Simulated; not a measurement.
# LaN: a single-point run

Aim: a sound single-point run of LaN. The structure is shown as the input types it.

Computed with an electronic-structure code (density functional or hybrid calculation with the settings of its input, plane waves (as first typed), unless a step's input says otherwise).

5 further runs of the same task are left out: 1 for a known fault of the program, 4 that didn't finish.

## (1) The structure to begin with

It takes space group Fm-3m (No. 225, cubic). Conventional cell: a = 5.306 Å, b = 5.306 Å, c = 5.306 Å, α = 90.00°, β = 90.00°, γ = 90.00°. La (site symmetry m-3m) has 6 N at 2.65 Å as nearest neighbours. N (site symmetry m-3m) has 6 La at 2.65 Å as nearest neighbours.

Coordinates:

```cif
data_structure
_symmetry_space_group_name_H-M 'P 1'
_symmetry_Int_Tables_number 1
_cell_length_a 3.7516
_cell_length_b 3.7516
_cell_length_c 3.7516
_cell_angle_alpha 60.000
_cell_angle_beta 60.000
_cell_angle_gamma 60.000
_cell_volume 37.34
loop_
_atom_site_label
_atom_site_type_symbol
_atom_site_fract_x
_atom_site_fract_y
_atom_site_fract_z
_atom_site_occupancy
La1 La 0.00000 0.00000 0.00000 1
N1 N 0.50000 0.50000 0.50000 1
```

## (2) Input and run

File input.yaml:

```yaml
crystal:
  lattice:
    - [0.0, 2.6527572743, 2.6527572743]
    - [2.6527572743, 0.0, 2.6527572743]
    - [2.6527572743, 2.6527572743, 0.0]
  atoms:
    - { symbol: La, position: [0.0, 0.0, 0.0] }
    - { symbol: "N", position: [0.5, 0.5, 0.5] }
kpoints:
  mp_grid: { grid: [2, 4, 6] }
hamiltonian:
  xc: pbesol
scf:
  occupations: { method: fermi_dirac, width: 0.02 }
  n_extra_bands: 4
output:
  forces: true
  stress: true
  eigenvalues: true
```

Command:

```bash
$ dft run input.yaml --threads 4 --pin off --max-ram 3686MiB --backend cpu --events-out ev --progress --plain --runs-dir out
```

**Question.** How will this run end, and is anything wrong with its input?

The program finished normally, with warnings (symmetry narrowed by mesh). Its log warns: «crystal.symmetry: narrowed to the stabiliser of the k-point mesh — unitary ops 48 → 4; excluded 44 operations that carry a point of the 2×4×6 mesh (shift [0, 0 ...»

Look at the input: kpoints.mp_grid.grid is [2, 4, 6]. The mesh has lower symmetry than the crystal, so equivalent directions are sampled differently.

To check: set kpoints.mp_grid.grid to [6, 6, 6].

Cost: of two timed runs behind this (inputs of 2 atoms), the shorter needed 0.62 s of wall time and the longer 0.73 s, on 4 threads (processor not recorded). Of these: PBEsol single point, 0.62 s. The program was a development build.
